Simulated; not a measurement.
Computed with DFT PBE, scalar-relativistic, plane waves, PAW. Settings: cutoff 420 eV, Γ-centred meshes spaced at most about 0.3 Å⁻¹, and about 0.25 Å⁻¹ or finer for metals (2π included), Gaussian smearing. No spin polarisation.

All energies are static (0 K, no zero-point motion).

Two relaxed structures of PdPt₂:

A.

```
CELL_PARAMETERS angstrom
4.50703 0.00000 0.00000
-2.25352 3.90320 0.00000
0.00000 0.00000 2.71593
ATOMIC_POSITIONS crystal
Pd 0.00000 0.00000 0.00000
Pt 0.33333 0.66667 0.50000
Pt 0.66667 0.33333 0.50000
```

B.

```
CELL_PARAMETERS angstrom
2.72066 0.00000 0.00000
0.00000 2.72066 0.00000
0.00000 0.00000 6.64631
ATOMIC_POSITIONS crystal
Pd 0.00000 0.00000 0.00000
Pt 0.50000 0.50000 0.30703
Pt 0.50000 0.50000 0.69297
```

Question: Which is lower in energy, and by how much?

Answer: A is lower, by 58 meV/atom. A has space group P6/mmm (No. 191), 15.9 Å³/atom and no gap on its mesh; B has space group P4/mmm (No. 123), 16.4 Å³/atom and no gap. Counting all near atoms (those within 1.25 times the shortest distance at each site), A has Pd 14, Pt 11 and B has Pd 12, Pt 9. Even the lower one lies +0.08 eV/atom against the reference forms of the elements (uncorrected), so neither is stable at this level. Both come from invented guesses.

These runs have no spin–orbit coupling, which can matter for Pt. Cells relaxed within their symmetry can be saddle points.
